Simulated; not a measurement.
# Charge transition levels of Bi started on an O site next to an O vacancy in α-quartz SiO2

Supercell of 71 atoms (a = 9.902 Å, b = 9.902 Å, c = 10.886 Å, α = 90.00°, β = 90.00°, γ = 120.00°), the single k point (¼, ¼, ¼) without its symmetry partners, the program with PAW and plane waves, without spin–orbit coupling. Each charge state was relaxed with PBEsol; other functionals are single points on PBEsol atoms; where several starts ran, each row takes the lowest. The valence top and gap of the host come from its small cell on a dense mesh, with the band extrema sought between the mesh points, lined up by the mean potential. Energies hold the monopole and alignment terms (assumed dielectric constant 4.5) and put the Fermi level at the host's valence top.

PBEsol (host gap 5.72 eV):

| charge | energy less that of q = +2 (eV) | moment (μB) | nearest atoms to the placed atom or the middle of the vacant sites (Å) |
| --- | --- | --- | --- |
| +2 | 0.000 | 1.0 | O 2.50, Si 2.67, O 2.67, Si 2.71 |
| +1 | 0.990 | 0 (no spin) | O 2.56, Si 2.59, Si 2.61, O 2.86 |
| 0 | 3.837 | 1.0 | Si 2.51, Si 2.53, O 2.94, O 2.95 |
| −1 | 8.199 | 0 (no spin) | Si 2.44, Si 2.49, O 2.99, O 3.04 |

Problem. Where do the PBEsol transition levels lie? A level (q/q′) is [E(q′) − E(q)]/(q − q′).

Solution. Among the charges computed, from the valence top: (+2/+1) at 0.99 eV; (+1/0) at 2.85 eV; (0/−1) at 4.36 eV.

HSE06 (host gap 7.67 eV):

| charge | energy less that of q = +2 (eV) | moment (μB) | nearest atoms to the placed atom or the middle of the vacant sites (Å) |
| --- | --- | --- | --- |
| +2 | 0.000 | 1.0 | O 2.50, Si 2.67, O 2.67, Si 2.71 |
| +1 | 2.061 | 0 (no spin) | O 2.56, Si 2.59, Si 2.61, O 2.86 |
| 0 | 5.997 | 1.0 | Si 2.51, Si 2.53, O 2.94, O 2.95 |
| −1 | 11.722 | 0 (no spin) | Si 2.44, Si 2.49, O 2.99, O 3.04 |

Problem. Where do the HSE06 transition levels lie? A level (q/q′) is [E(q′) − E(q)]/(q − q′).

Solution. Among the charges computed, from the valence top: (+2/+1) at 2.06 eV; (+1/0) at 3.94 eV; (0/−1) at 5.73 eV.

Problem. By HSE06 the formation energies against the elements at the valence top are 7.96 eV (q = +2), 10.03 eV (q = +1), 13.96 eV (q = 0), 19.69 eV (q = −1). Which of these states is stable with the Fermi level 3.83 eV above the valence top?

Solution. E(q) + q·E_F gives 15.62 eV (q = +2), 13.86 eV (q = +1), 13.96 eV (q = 0), 15.86 eV (q = −1), so q = +1.

Semilocal functionals tend to spread a hole or an electron that a hybrid traps, and a hybrid on PBEsol atoms lacks the distortion that traps it.

Each state relaxed from few starts and may have missed a lower structure; the structure can change with the charge, also beyond the atoms listed.

The alignment term reaches 0.41 eV here, and the levels are uncertain by a good part of that.

In both functionals the three levels lie well inside the gap and in normal order, so each of the +1, neutral and −1 states has its own range of Fermi level. The (+1/0) level sits near mid-gap and (0/−1) in the upper part. With each added electron the two nearest Si atoms move closer to Bi, while the nearest O atoms recede. This suggests a Bi atom bridging two Si, with a largely nonbonding 6p orbital that is empty in +1, singly occupied in the neutral state and filled in −1. An empty 6p orbital accepts density from lattice oxygen, whereas a filled one repels it; the O contacts are long even in +2, and so at most weak. Repulsion between two electrons in that orbital would help separate the upper two levels. At a Fermi level of 3.83 eV, +1 and neutral are too close in energy for a firm choice between them. Whether a triplet lies below the spin-paired +1 or −1 state remains untested.

Cost: 18 of the runs behind this (inputs of 2 to 72 atoms) took 1.5 s to 23 min of wall time each (median 26 s), on 2 to 8 threads of Arm Neoverse V2 (where recorded), plus one NVIDIA GB300 GPU for 9 of the runs. For example: PBEsol single point (5 runs, 2 to 72 atoms), 1.5 to 27 s each on 7 to 8 threads, plus one NVIDIA GB300 GPU for 3 of the runs; HSE06 single point (9 runs, 2 to 72 atoms), 3.9 s to 23 min each on 2 to 8 threads, plus one NVIDIA GB300 GPU for 4 of the runs; PBEsol relaxation (3 runs, 71 atoms), 29 s to 7.1 min each on 7 to 8 threads, plus one NVIDIA GB300 GPU for one of the runs. Each time covers all that its run computed. Some machines were shared, and the program was a development build.
